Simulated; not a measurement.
## IrO2: 191Ir nuclear quadrupole resonance

Cell: a COD entry, its atoms then relaxed with PBE in this cell.

```
Ir O
1.0
     4.49900    0.00000    0.00000
     0.00000    4.49900    0.00000
     0.00000    0.00000    3.14600
Ir O
2 4
Direct
  0.00000 0.00000 0.00000
  0.50000 0.50000 0.50000
  0.30792 0.30792 0.00000
  0.19208 0.80792 0.50000
  0.69208 0.69208 0.00000
  0.80792 0.19208 0.50000
```

Sites (sets of like atoms) are named by element and the number of their first atom in this list.

All values are calculated (DFT, r2SCAN, plane waves and PAW, scalar-relativistic, collinear spin, 500 eV cutoff, Γ-centred 10×10×15 k-points, Fermi–Dirac smearing 0.05 eV), not measured. Start moments as typed (μB): 1 on each Ir, none on the rest.

191Ir: I = 3/2, Q = 816.0 mb (year-2017 value). Static lattice, zero field.

Task: Predict the zero-field 191Ir lines of each site.

Result: For I = 3/2 there is one line, ν = (|C_Q|/2)(1 + η²/3)^½.

| site | atoms | V_zz (10²¹ V/m²) | C_Q (MHz) | η | line frequencies (MHz) |
| --- | --- | --- | --- | --- | --- |
| Ir | 1, 2 | -14.28 | -282 | 0.64 | 150.1 |

Task: And for ¹⁹³Ir (I = 3/2, Q = 751.0 mb) on Ir?

Result: C_Q scales with Q to -259 MHz, with lines at 138.1 MHz.

The program didn't check the stability of this electronic state in full, so a lower one may lie near. With no gap above 0.1 eV, as in a metal, the gradients can converge slowly in k. Spin–orbit coupling is left out, which by the program's warning shifts gradients at and beside heavy atoms such as Ir by some per cent, and by up to a factor of two. Semilocal functionals can leave a metal where correlation in the d or f shell opens a gap in the real compound, and that would change the values at and beside Ir. The start moments die out, and the run ends without spin.

Run time: the run behind this (6 atoms in its input) took 91 s on one thread of Intel Xeon 6975P-C (Granite Rapids), with a peak memory of 1.1 GiB. Launch command: `dft run input.yaml --threads 1 --pin off --max-ram 3072MiB --backend cpu --events-out ev --progress --plain --runs-dir out`. The host was shared, and the program was a development build.
